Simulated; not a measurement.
Two states of NiF₂

```xyz
6
Lattice="4.7696 0.0000 0.0000 0.0000 4.7696 0.0000 0.0000 0.0000 3.1353" Properties=species:S:1:pos:R:3 pbc="T T T"
Ni    0.0000    0.0000    0.0000
Ni    2.3848    2.3848    1.5677
F     1.4500    1.4500    0.0000
F     3.3197    3.3197    0.0000
F     3.8348    0.9348    1.5677
F     0.9348    3.8348    1.5677
```

Single point with r2SCAN. Cutoff 500 eV, PAW datasets, 5×5×8 Γ-centred k mesh, gaussian filling (width 0.0682 eV).

State A: Ni1 up, Ni2 up (collinear spin). State B: Ni1 up, Ni2 down (collinear spin).

Q: Compare the two self-consistent states.

A: State B is lower by 8.8 meV an atom at zero smearing.

```
state  free energy (meV/atom)  largest moment in a small sphere (μB)  net moment (μB/cell)  gap on mesh (eV)  pressure (GPa)  largest force (eV/Å)
    A                     8.8                                   1.75                  4.00              2.51            -7.9                  0.08
    B                     0.0                                   1.73                  0.00              3.02            -8.2                  0.06
```

Origin: a known structure type with other elements, at an estimated volume, so it need not be a known compound. Caveats: gaps of Fe, Co and Ni magnets come out low on these datasets; an odd or shifted mesh can miss the band edges, so this level's true gap may be smaller.

Time and hardware: of two timed runs behind this (inputs of 6 atoms), the shorter took 45 s of wall time and the longer 60 s, on one thread (processor not recorded). The program was a development build.
